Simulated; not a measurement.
**BiBr3 (ReO3 type): a single-point run**

Wanted: a converged single-point run for BiBr3 (ReO3 type), and a check of what comes out. The structure is shown as the input types it.

Program: an electronic-structure code. Level of theory: DFT PBE, scalar-relativistic, plane waves, PAW. These are calculated values, not measurements.

### Step 1. The structure to begin with

It takes space group Pm-3m (No. 221, cubic). The conventional cell has a = 4.588 Å, b = 4.588 Å, c = 4.588 Å, α = 90.00°, β = 90.00°, γ = 90.00°. Around Bi (site symmetry m-3m) lie 6 Br at 2.29 Å. Br (site symmetry 4/mmm) is surrounded by 2 Bi at 2.29 Å.

Structure file:

```
Bi Br
1.0
     4.58833    0.00000    0.00000
     0.00000    4.58833    0.00000
     0.00000    0.00000    4.58833
Bi Br
1 3
Cartesian
  0.0000 0.0000 0.0000
  2.2942 0.0000 0.0000
  0.0000 0.0000 2.2942
  0.0000 2.2942 0.0000
```

### Step 2. The run

input.yaml

```yaml
crystal:
  lattice:
    - [4.58833124, 0.0, 0.0]
    - [0.0, 4.58833124, 0.0]
    - [0.0, 0.0, 4.58833124]
  atoms:
    - { symbol: Bi, position: [0.0, 0.0, 0.0] }
    - { symbol: Br, position: [0.5, 0.0, 0.0] }
    - { symbol: Br, position: [0.0, 0.0, 0.5] }
    - { symbol: Br, position: [0.0, 0.5, 0.0] }
basis:
  ecutwfc: 420
  ecutrho_ratio: 4
kpoints:
  mp_grid: { grid: [6, 6, 6] }
hamiltonian:
  xc: pbe
scf:
  occupations: { method: gaussian, width: 0.05 }
  max_iter: 80
output:
  forces: true
  stress: true
```

Launch:

```
$ dft run input.yaml --threads 2 --pin off --max-ram 2662MiB --backend cpu --events-out ev --progress --plain --runs-dir out
```

What happens when this is run?

This run ends as converged. It gives a pressure of 77 GPa, which is large; a structure far from rest gives such values too, whatever the setting.

The structure is squeezed far below its natural size. The shortest distance in the input is 2.29 Å, between atoms 1 (Bi) and 2 (Br).

Remedy: restore the intended size.

Run times: of two timed runs behind this (inputs of 4 atoms), the shorter took 1.2 s of wall time and the longer 2.5 s, on 2 threads of Arm Neoverse V2. Of these: PBE single point, 2.5 s. The hosts were shared, and the program was a development build.
